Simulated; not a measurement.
## Notes on Ni$_{3}$S$_{4}$

```
CELL_PARAMETERS angstrom
5.40169 3.05902 -0.07156
-1.72330 2.92519 -0.03793
-0.02617 -0.08324 5.32926
ATOMIC_POSITIONS crystal
Ni 0.01803 0.97515 0.00898
Ni 0.48930 0.52733 0.98627
Ni 0.99798 0.99733 0.48439
S 0.15434 0.52478 0.23978
S 0.65283 0.98199 0.25456
S 0.32093 0.99877 0.76553
S 0.81757 0.46893 0.75624
```

Single point with PBE, collinear spin. Cutoff 420 eV, PAW datasets, 3×5×4 (shifted by 0.5, 0, 0 steps) k mesh, gaussian filling (width 0.0102 eV).

No atom carries over 0.3 μB, and the net moment is 0.19 μB a cell; the state need not be the lowest.

Formation energy: -0.17 eV an atom against the elements' usual phases (free molecules for gases, crystals otherwise, with no correction for O₂ or N₂), so it is bound against them; other compounds may still compete. Relaxing would lower it.
Forces: The largest is on Ni1: 1.68 eV/Å, components (-1.34, -0.03, -1.01). It makes 154° with the line to a nearest neighbour, S4 at 2.16 Å, pointing away from it.
Electronic structure: It is a metal, with about 4.7 states/eV a cell as the mean within 0.25 eV of the Fermi level, mostly Ni d (48 %) and S p (46 %).
Contacts: Ni–S at 2.16 Å: least valence density 0.70 e/Å³ and ELF 0.41 there. Ni–Ni at 2.54 Å: least valence density 0.29 e/Å³ and ELF 0.20 there. Both are smooth PAW fields, read partly inside the augmentation spheres.

Origin: a cell with a point defect, so it need not be a known compound. Caveats: the k mesh is coarse if the cell is a metal; atoms or cell far from equilibrium.

Cost: the run behind this (7 atoms in its input) needed 1.7 min on one thread (processor not recorded). The program was a development build.
